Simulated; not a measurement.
Structure: In3GaN4 as one 8-atom ordering (P3m1) on the wurtzite lattice, at its r2SCAN minimum. Space group P3m1 (No. 156), trigonal; conventional cell a = 3.455 Å, c = 11.248 Å, 14.54 Å³ an atom. Ga is surrounded by 4 N at 1.93–2.07 Å; In is surrounded by 4 N at 2.13–2.16 Å; In is surrounded by 4 N at 2.14–2.18 Å; N is surrounded by 1 Ga at 1.93 Å and 3 In at 2.13 Å; N is surrounded by 4 In at 2.14–2.16 Å; N is surrounded by 4 In at 2.13–2.16 Å; N is surrounded by 3 Ga at 2.07 Å and 1 In at 2.18 Å.

3 runs of a plane-wave code on this cell differ in the functional (and in the settings that go with it). Levels are in eV from each run's valence top; v1 is the last filled band, c1 the first empty one.

Run A, mean stress -1.1 GPa (compression positive):
```
point     v4     v3     v2     v1    c1    c2
    Γ  -0.44  -0.19   0.00   0.00  0.96  3.48
    M  -1.93  -1.75  -1.69  -0.96  4.42  4.64
    K  -2.74  -2.43  -1.66  -1.34  5.77  6.49
    A  -0.25  -0.25  -0.08  -0.08  2.23  2.43
```

Run B, mean stress 0.0 GPa (compression positive):
```
point     v4     v3     v2     v1    c1    c2
    Γ  -0.41  -0.20   0.00   0.00  0.28  2.70
    M  -1.83  -1.64  -1.60  -0.90  3.69  3.95
    K  -2.58  -2.28  -1.58  -1.27  5.11  5.73
    A  -0.23  -0.23  -0.07  -0.07  1.60  1.76
```

Run C, mean stress +4.3 GPa (compression positive):
```
point     v4     v3     v2     v1    c1    c2
    Γ  -0.40  -0.20  -0.01   0.00  0.00  2.34
    M  -1.77  -1.60  -1.56  -0.88  3.30  3.54
    K  -2.53  -2.22  -1.54  -1.23  4.75  5.23
    A  -0.22  -0.22  -0.07  -0.07  1.35  1.47
```

Task: Match the runs to PBE, r2SCAN, HSE06.

Result: A is HSE06, B is r2SCAN, C is PBE. In order of the gap: PBE 0, r2SCAN 0.28, HSE06 0.96 eV. The stress vanishes for r2SCAN, which relaxed the cell.

These are computed values for a spin-unpolarised cell that may be hypothetical; none is a measurement.

No spin-orbit coupling is included; it can move band edges with weight on the heavy atoms by tenths of an eV.

The stress of a hybrid is loosely converged in these runs.

The meshes of the hybrids are coarse, so their gaps aren't converged to the digits shown.

Wall times with 8 atoms in the input: PBE band structure, 9.1 s; r2SCAN single point, 14 s; PBE relaxation, 42 s; r2SCAN relaxation, 51 s; HSE06 single point, 1.9 min. They ran on 4 threads of Intel Xeon Platinum 8175M (Skylake/Cascade Lake). Launch command: `dft run input.yaml --threads 4 --pin off --max-ram 6451MiB --backend cpu --events-out ev --progress --plain --runs-dir out`. Each time covers all that its run computed. The hosts were shared with other jobs. The program was a development build.
